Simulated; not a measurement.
InP, DFT, r2SCAN, all-electron LAPW, scalar-relativistic, run on 1 thread of Arm Neoverse V1 on a shared host.

The cell was built from the zincblende type and relaxed in the same program, and has space group F-43m; it needn't be a known or the stable phase.

Command: `dft run input.yaml --threads 1 --pin off --max-ram 2048MiB --backend cpu --events-out ev --progress --plain --runs-dir out`

```yaml
crystal:
  lattice:
    - [0.0, 2.9798790903, 2.9798790903]
    - [2.9798790903, 0.0, 2.9798790903]
    - [2.9798790903, 2.9798790903, 0.0]
  atoms:
    - { symbol: In, position: [0.0, 0.0, 0.0] }
    - { symbol: P, position: [0.25, 0.25, 0.25] }
kpoints:
  mp_grid: { grid: [12, 12, 12] }
  band_path:
    path:
      - [0.0, 0.0, 0.0]
      - [-0.5, -0.5, 0.0]
      - [-0.375, -0.375, 0.25]
      - [-0.375, 0.0, 0.375]
      - [0.0, 0.0, 0.0]
      - [0.0, 0.0, 0.5]
      - [-0.5, -0.25, 0.25]
      - [-0.5, -0.5, 0.0]
    npoints: 5
scf:
  occupations: { method: fermi_dirac, width: 0.08 }
hamiltonian:
  xc: r2scan
  pseudopotentials: { kind: all_electron, lapw: { basis_error: 0.00025 } }
output:
  forces: true
  stress: true
  eigenvalues: true
```

(1) How large is the problem that the program sets up?

(2) About how long does it take, and how much memory does it use?

(3) And the same cell and mesh by frozen-core PAW, asked for forces, stress, eigenvalues, efg, write_density, write_potential, elf and the same band path, on the same hardware?

Answers

(1) 72 irreducible k-points, 537 plane waves at Γ, 21 bands.

(2) 40 s of wall time for 7 SCF iterations, with a peak of 0.48 GiB. Times on shared machines scatter by tens of per cent.

(3) 21 s, peak memory 0.53 GiB.
